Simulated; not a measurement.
The calculation used DFT PBE, scalar-relativistic, plane waves, PAW. Settings: cutoff 420 eV, Γ-centred meshes spaced at most about 0.3 Å⁻¹, and about 0.25 Å⁻¹ or finer for metals (2π included), Gaussian smearing. No spin polarisation.

Each guess is relaxed in cell and atoms at zero pressure, on a coarse mesh first where it starts far from rest and then on a converged one. The steps can't lower the symmetry of the start, but it can rise. Energies are static (0 K, no zero-point motion).

Two unrelaxed guesses for Ir₂Ru:

A.

```
Ru Ir
1.0
     2.70105    0.00000    0.00000
    -1.35052    2.33918    0.00000
     0.00000    0.00000    6.61619
Ru Ir
1 2
Direct
  0.00000 0.00000 0.00000
  0.33333 0.66667 0.66667
  0.66667 0.33333 0.33333
```

B.

```
Ru Ir
1.0
     2.73496    0.00000    0.00000
    -1.36748    2.36855    0.00000
     0.00000    0.00000   12.90621
Ru Ir
2 4
Cartesian
  0.0000 1.5790 3.2266
  1.3675 0.7895 9.6797
  0.0000 1.5790 11.8307
  0.0000 1.5790 7.5286
  1.3675 0.7895 1.0755
  1.3675 0.7895 5.3776
```

Question: Where do they end, and which end is lower?

Answer: A ends lower, by 11 meV/atom. A: P-3m1 at 13.9 Å³/atom → P-3m1 at 14.3 Å³/atom; B: P6_3/mmc at 13.9 Å³/atom → P6_3/mmc (2H molybdenite type) at 14.3 Å³/atom. Counting all near atoms (those within 1.25 times the shortest distance at each site), the end of A and the end of B both have Ru 12, Ir 12. End of A. Conventional cell: a = 2.721 Å, c = 6.674 Å. Around Ru lie 6 Ir at 2.69 Å and 6 Ru at 2.72 Å; Ir is surrounded by 3 Ru at 2.69 Å and 9 Ir at 2.72–2.78 Å. End of B. Conventional cell: a = 2.742 Å, c = 13.158 Å. Ru has 6 Ir at 2.68 Å and 6 Ru at 2.74 Å; around Ir lie 3 Ru at 2.68 Å and 9 Ir at 2.74–2.76 Å.

Shaken at random and relaxed again, the end of A came back. Shaken at random and relaxed again, the end of B came back. For metals, differences of a few meV/atom aren't resolved. These runs have no spin–orbit coupling, which can matter for Ir.
